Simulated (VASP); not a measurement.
# CN2 (Fm-3m) in VASP: single point with PBE

Aim: the single point of CN2 with PBE.

Everything below comes from runs of VASP 6.6.1. Logs are shortened: lines on timing, memory, paths and dates and some standing lists are left out, and cuts for length are marked.

### 1 The crystal as given

Symmetry: Fm-3m, No. 225, cubic system. The conventional cell has a = 4.984 Å, b = 4.984 Å, c = 4.984 Å, α = 90.00°, β = 90.00°, γ = 90.00°. N (site symmetry -43m) is surrounded by 4 C at 2.16 Å. C (site symmetry m-3m) has 8 N at 2.16 Å as nearest neighbours.

The cell was built by a generator and needn't be a form met in nature.

### 2 Single point, PBE

Input file INCAR:

```
PREC = Accurate
ENCUT = 520
EDIFF = 1E-7
ISMEAR = 1
SIGMA = 0.1361
LREAL = False
LASPH = True
NELM = 100
ALGO = Normal
ISIF = 2
LWAVE = False
LCHARG = False
GGA = PE
NBANDS = 14
```

Input file KPOINTS:

```
Automatic mesh
0
Gamma
  9 9 9
```

Input file POSCAR:

```
CN2
1.0
    0.0000000000      2.4922210000      2.4922210000
    2.4922210000      0.0000000000      2.4922210000
    2.4922210000      2.4922210000      0.0000000000
N C
2 1
Direct
    0.2500000000      0.2500000000      0.2500000000
    0.7500000000      0.7500000000      0.7500000000
    0.0000000000      0.0000000000      0.0000000000
```

Potentials or basis: VASP PAW PBE potentials, release 64 (N, C).

On the command line:

```bash
$ cat potpaw_PBE.64/N/POTCAR potpaw_PBE.64/C/POTCAR > POTCAR
$ mpirun -np 1 vasp_std > vasp.out
```

OUTCAR:

```text
PREC = Accurate
   ENCUT = 520
   EDIFF = 1E-7
   ISMEAR = 1
   LREAL = False
   LASPH = True
   NELM = 100
   ISIF = 2
   GGA = PE

 ion  position               nearest neighbor table
   1  0.250  0.250  0.250-
   2  0.750  0.750  0.750-
   3  0.000  0.000  0.000-

  LATTYP: Found a face centered cubic cell.
 ALAT       =     4.9844420000

  Lattice vectors:

 A1 = (   0.0000000000,   2.4922210000,   2.4922210000)
 A2 = (   2.4922210000,   0.0000000000,   2.4922210000)
 A3 = (   2.4922210000,   2.4922210000,   0.0000000000)

Analysis of symmetry for initial positions (statically):
=====================================================================
 Subroutine PRICEL returns:
 Original cell was already a primitive cell.

 Routine SETGRP: Setting up the symmetry group for a
 face centered cubic supercell.

 Subroutine GETGRP returns: Found 48 space group operations
 (whereof 48 operations were pure point group operations)
 out of a pool of 48 trial point group operations.

The static configuration has the point symmetry O_h .

Analysis of symmetry for dynamics (positions and initial velocities):
=====================================================================
 Subroutine PRICEL returns:
 Original cell was already a primitive cell.

 Routine SETGRP: Setting up the symmetry group for a
 face centered cubic supercell.

 Subroutine GETGRP returns: Found 48 space group operations
 (whereof 48 operations were pure point group operations)
 out of a pool of 48 trial point group operations.

The dynamic configuration has the point symmetry O_h .

 Subroutine INISYM returns: Found 48 space group operations
 (whereof 48 operations are pure point group operations),
 and found     1 'primitive' translations

----------------------------------------------------------------------------------------

                                     Primitive cell

  volume of cell :      30.9592

  direct lattice vectors                    reciprocal lattice vectors
     0.000000000  2.492221000  2.492221000    -0.200624262  0.200624262  0.200624262
     2.492221000  0.000000000  2.492221000     0.200624262 -0.200624262  0.200624262
     2.492221000  2.492221000  0.000000000     0.200624262  0.200624262 -0.200624262

  length of vectors
     3.524532739  3.524532739  3.524532739     0.347491416  0.347491416  0.347491416

  position of ions in fractional coordinates (direct lattice)
     0.250000000  0.250000000  0.250000000
     0.750000000  0.750000000  0.750000000
     0.000000000  0.000000000  0.000000000

  ion indices of the primitive-cell ions
[... 85 lines left out ...]
   TEBEG  =    0.0;   TEEND  =   0.0 temperature during run
   PSTRESS=    0.0 pullay stress
   NELECT =      14.0000    total number of electrons
   NUPDOWN=      -1.0000    fix difference up-down
   EMIN   =  10.00;   EMAX   =-10.00  energy-range for DOS
   EFERMI =   0.00;   METHOD = LEGACY
   ISMEAR =     1;   SIGMA  =   0.14  broadening in eV -4-tet -1-fermi 0-gaus
   EFERMI_NEDOS =   21; number of points for ismear=-14 and -15
   IALGO  =     38    algorithm
   IMIX   =      4    mixing-type and parameters
     AMIX     =   0.40;   BMIX     =  1.00
     AMIX_MAG =   1.60;   BMIX_MAG =  1.00
  volume/ion in A,a.u.               =      10.32        69.64
  Fermi-wavevector in a.u.,A,eV,Ry     =   1.256573  2.374578 21.483259  1.578975
  Thomas-Fermi vector in A             =   2.390274
   LORBIT       =      0    0 simple, 1 ext, 2 COOP (PROOUT), +10 PAW based schemes
   GGA     = PE    functional components
   LHFCALC =     F    Hartree Fock is set to
   AEXX    =    0.0000 exact exchange contribution
   IVDW    =     0    specifies the selected vdW correction
   LEPSILON=     F    determine dielectric tensor
   LRPA    =     F    only Hartree local field effects (RPA)
 non-spin polarized calculation
 Methfessel and Paxton  Order N= 1 SIGMA  =   0.14
  energy-cutoff  :      520.00
  volume of cell :       30.96
 maximum number of plane-waves:       869
 NGX is ok and might be reduce to    28
   NGX = 13   NGY = 13   NGZ = 13

 number of electron      13.9999999 magnetization

 Free energy of the ion-electron system (eV)
  ---------------------------------------------------
  ext. energy  EPLUGINS =         0.00000000
  ---------------------------------------------------
  free energy    TOTEN  =       -13.37985333 eV

  energy without entropy =      -13.38183162  energy(sigma->0) =      -13.38051276

 E-fermi :   2.5791     XC(G=0): -10.6813

 val. band max:        2.5645102076   @ k =  -0.1111   0.1111   0.0000
 cond. band min:       2.6048529390   @ k =   0.4444   0.2222   0.0000
 fundamental gap:      0.0403427313
 Fermi energy:         2.5790597102

 k-point     1 :       0.0000    0.0000    0.0000
  band No.  band energies     occupation
      1     -14.4177      2.00000
      2      -8.1882      2.00000
      3      -2.0493      2.00000
      4       0.0764      2.00000
      5       0.0764      2.00000
      6       0.0764      2.00000
      7       1.0096      2.00000
      8       1.0096      2.00000
      9       1.0096      2.00000
     10       5.3202      0.00000
     11       5.3202      0.00000
     12       5.3202      0.00000
     13      15.4224      0.00000
     14      18.4435      0.00000
[... 377 lines left out ...]
      1     -11.8294      2.00000
      2      -9.6111      2.00000
      3      -7.6368      2.00000
      4      -2.7910      2.00000
      5      -2.7910      2.00000
      6       1.5500      2.00000
      7       3.5812     -0.00000
      8       3.5812     -0.00000
      9       4.0813     -0.00000
     10       4.9814     -0.00000
     11       7.1308      0.00000
     12       7.1308      0.00000
     13      14.1655      0.00000
     14      22.5260      0.00000

 [... further k-points ...]
[... 5 lines left out ...]
  --------------------------------------------------------------------------------------
  -------------------------------------------------------------------------------------
  Total       -6.2815069     -6.2815069     -6.2815069     -0.0000000     -0.0000000      0.0000000
  in kB     -325.0758986   -325.0758986   -325.0758986     -0.0000000     -0.0000000      0.0000000
  external PRESSURE =    -325.0758986 kB  Pullay stress =       0.0000000 kB

 VOLUME and BASIS-vectors are now :
 -----------------------------------------------------------------------------
  energy-cutoff  :      520.00
  volume of cell :       30.96
      direct lattice vectors                 reciprocal lattice vectors
     0.000000000  2.492221000  2.492221000    -0.200624262  0.200624262  0.200624262
     2.492221000  0.000000000  2.492221000     0.200624262 -0.200624262  0.200624262
     2.492221000  2.492221000  0.000000000     0.200624262  0.200624262 -0.200624262

 POSITION                                       TOTAL-FORCE (eV/Angst)
 -----------------------------------------------------------------------------------
      1.24611      1.24611      1.24611         0.000000      0.000000      0.000000
      3.73833      3.73833      3.73833        -0.000000     -0.000000     -0.000000
      0.00000      0.00000      0.00000         0.000000     -0.000000     -0.000000
 -----------------------------------------------------------------------------------
    total drift:                                0.000000      0.000000      0.000000

  FREE ENERGIE OF THE ION-ELECTRON SYSTEM (eV)
  ---------------------------------------------------
  free  energy   TOTEN  =       -13.3798533273 eV

  energy  without entropy=      -13.3818316212  energy(sigma->0) =      -13.38051276
```

OSZICAR:

```text
N       E                     dE             d eps       ncg     rms          rms(c)
DAV:   1     0.361317478344E+02    0.36132E+02   -0.70801E+03   980   0.931E+02
DAV:   2    -0.115887423879E+02   -0.47720E+02   -0.43300E+02  1310   0.181E+02
DAV:   3    -0.135094867745E+02   -0.19207E+01   -0.19021E+01  1040   0.352E+01
DAV:   4    -0.135182073824E+02   -0.87206E-02   -0.87198E-02  1316   0.271E+00
DAV:   5    -0.135182534798E+02   -0.46097E-04   -0.46094E-04  1058   0.191E-01    0.288E+00
DAV:   6    -0.134336627762E+02    0.84591E-01   -0.36428E-01  1024   0.506E+00    0.192E+00
DAV:   7    -0.133774237723E+02    0.56239E-01   -0.87910E-02  1112   0.261E+00    0.766E-01
DAV:   8    -0.133799951345E+02   -0.25714E-02   -0.27690E-02  1100   0.129E+00    0.173E-01
DAV:   9    -0.133796834493E+02    0.31169E-03   -0.65861E-04  1286   0.199E-01    0.968E-02
DAV:  10    -0.133798437855E+02   -0.16034E-03   -0.69649E-04  1040   0.168E-01    0.182E-02
DAV:  11    -0.133798478575E+02   -0.40720E-05   -0.17985E-05  1232   0.307E-02    0.779E-03
DAV:  12    -0.133798533202E+02   -0.54627E-05   -0.69213E-06  1046   0.179E-02    0.163E-03
DAV:  13    -0.133798533273E+02   -0.71045E-08   -0.13019E-07  1198   0.269E-03
   1 F= -.13379853E+02 E0= -.13380513E+02  d E =0.197829E-02
```

Run time: 14 s. Hardware: 1 thread of Intel Xeon Platinum 8488C (Sapphire Rapids), shared host; peak memory 0.15 GiB.

Results:

| Item | Value |
| --- | --- |
| Free energy | -13.3799 eV |
| Pressure | -32.5 GPa |
| Band gap on the k mesh | none (metal or under the smearing width) |

Caveat: the pressure on the cell as given is tens of GPa.
